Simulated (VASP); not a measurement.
SnGe (rocksalt): one PBE relaxation of cell and atoms in two programs

Start cell

```cif
data_structure
_symmetry_space_group_name_H-M 'P 1'
_symmetry_Int_Tables_number 1
_cell_length_a 3.9124
_cell_length_b 3.9124
_cell_length_c 3.9124
_cell_angle_alpha 60.000
_cell_angle_beta 60.000
_cell_angle_gamma 60.000
_cell_volume 42.35
loop_
_atom_site_label
_atom_site_type_symbol
_atom_site_fract_x
_atom_site_fract_y
_atom_site_fract_z
_atom_site_occupancy
Sn1 Sn 0.00000 0.00000 0.00000 1
Ge1 Ge 0.50000 0.50000 0.50000 1
```

Datasets and cutoffs are each program's own. VASP's cell holds 28 valence electrons and the unnamed code's 28.

Cutoffs: 600 eV in VASP, 420 eV in the unnamed code. k meshes: 8×8×8 and 8×8×8.

```
                                              VASP                unnamed
relaxed cell vector lengths  4.102, 4.102, 4.102 Å  4.101, 4.101, 4.101 Å
        relaxed cell volume               48.79 Å³               48.79 Å³
```

Run time: the PBE relaxation behind this (2 atoms in its input) took 16 s of wall time on one MPI rank of Intel Xeon 6975P-C. The command was `mpirun -np 1 vasp_std`. The host was shared with other jobs, which can slow a run.
